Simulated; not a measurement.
These are results of DFT PBE, scalar-relativistic, plane waves, PAW, not measurements. All cells share a 420 eV cutoff and Γ-centred k meshes spaced at most about 0.3 Å⁻¹ (about 0.25 or finer for metals, 2π included). Spin is collinear in cells that carry moments; the others ran without spin or lost their moments.

Each guess is relaxed in cell and atoms at zero pressure, on a coarse mesh first where it starts far from rest and then on a converged one. The steps can't lower the symmetry of the start, but it can rise. Energies are static (0 K, no zero-point motion).

Two unrelaxed guesses for InReS₄:

A. (collinear spin from parallel moments)

Space group F-43m (No. 216). a = 8.218 Å, b = 8.218 Å, c = 8.218 Å, α = 90.00°, β = 90.00°, γ = 90.00°
```tsv
atom	site	symmetry	x	y	z
In	4d	-43m	0.2500	0.2500	0.7500
Re	4b	-43m	0.5000	0.0000	0.0000
S	16e	.3m	0.1250	0.3750	0.3750
```

B. (collinear spin from parallel moments)

Space group P4/mmm (No. 123). a = 3.440 Å, b = 3.440 Å, c = 12.030 Å, α = 90.00°, β = 90.00°, γ = 90.00°
| atom | site | symmetry | x | y | z |
| --- | --- | --- | --- | --- | --- |
| In | 1a | 4/mmm | 0.0000 | 0.0000 | 0.0000 |
| Re | 1d | 4/mmm | 0.5000 | 0.5000 | 0.5000 |
| S | 2h | 4mm | 0.5000 | 0.5000 | 0.1703 |
| S | 2g | 4mm | 0.0000 | 0.0000 | 0.6526 |

Question: Which guess leads to the lower structure, and by how much?

Answer: B ends lower, by 1.19 eV/atom. A: F-43m at 23.1 Å³/atom → F-43m at 17.7 Å³/atom; B: P4/mmm at 23.7 Å³/atom → P4/mmm at 21.1 Å³/atom. Counting S atoms around In and Re (those within 1.25 times the shortest such distance or 1.15 times the sum of covalent radii; the shortest distance is added where it is long for a bond), the end of A has In 12 from 3.1 Å, Re 12 from 3.1 Å and the end of B has In 8, Re 8. End of A. Conventional cell: a = 7.518 Å. In has 12 S at 3.13 Å and 4 Re at 3.26 Å; Re has 12 S at 3.11 Å and 4 In at 3.26 Å; S is surrounded by 6 S at 2.58–2.73 Å, 3 Re at 3.11 Å and 3 In at 3.13 Å. End of B. Conventional cell: a = 3.033 Å, c = 13.770 Å. In has 8 S at 2.74 Å and 4 In at 3.03 Å; around Re lie 8 S at 2.58 Å and 4 Re at 3.03 Å; S on its first site is surrounded by 4 In at 2.74 Å, 4 S at 3.03 Å and 1 S at 3.41 Å; 1 more site not described.

Ends held by symmetry can be saddle points. Neither end is the lowest form computed: that has In and Re ordered on fluorite sites, space group P4/mmm (No. 123) and lies 200 meV/atom below the better end. Even the lowest of the cells shown lies +0.20 eV/atom against the elements. No dispersion correction is applied, so the spacing and binding between layers, chains or molecules are poorly described (P4/mmm), and this can change margins and order among such cells. These runs have no spin–orbit coupling, which can matter for Re. The magnetic state reached may not be the lowest. Some structure types and database cells were kept out of the candidates from the start, so a known form may be missing.
